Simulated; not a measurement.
## AuBr₃: computed properties

All numbers below come from DFT PBE, scalar-relativistic, plane waves, PAW.

Cutoff 420 eV; k points 14×14×4 on the computed 4-atom cell (Γ-centred); Gaussian smearing, width 0.10 eV; no spin polarisation.

The structure is relaxed at this level of theory with its symmetry kept, and needn't be the ground state of this composition.

```yaml
crystal:
  lattice:
    - [3.14497, 0.00000, 0.00000]
    - [0.00000, 3.14497, 0.00000]
    - [0.00000, 0.00000, 12.28703]
  atoms:
    - { symbol: Au, position: [0.00000, 0.00000, 0.00000] }
    - { symbol: Br, position: [0.50000, 0.50000, 0.83424] }
    - { symbol: Br, position: [0.00000, 0.00000, 0.50000] }
    - { symbol: Br, position: [0.50000, 0.50000, 0.16576] }
```

(1) Formation energy from the elements' standard states (uncorrected)?

(2) Kohn–Sham band gap?

(3) Density of states at the Fermi level?

(4) Orbital (Löwdin) character within 0.5 eV of the Fermi level?

(5) Bader charge by site (e)?

Spin-orbit coupling is left out, which matters for the bands of heavy elements. The cell holds layers, chains or molecules and no dispersion correction was added, so their binding is poorly described.

Results:

(1) +0.378 eV/atom.

(2) none (metal).

(3) 2.9 states/eV per cell.

(4) Br 4p 89 %, Au 5d 10 %.

(5) Au (1 in the cell) 0.32, Br (2 in the cell) -0.14, Br (1 in the cell) -0.05.

The cell was found from a structure generator's guess, not taken from experiment. Löwdin shares on free-atom orbitals overweight diffuse shells.

Wall time of the runs with 4 atoms in the input, where recorded: PBE single point, 70 s; PBE cell relaxation, 3.1 min. They ran on one thread of Intel Xeon Platinum 8375C (Ice Lake). Launch command: `dft run input.yaml --threads 1 --pin off --max-ram 2048MiB --backend cpu --events-out ev --progress --plain --runs-dir out`. Each time covers all that its run computed. The hosts were shared, and the program was a development build.
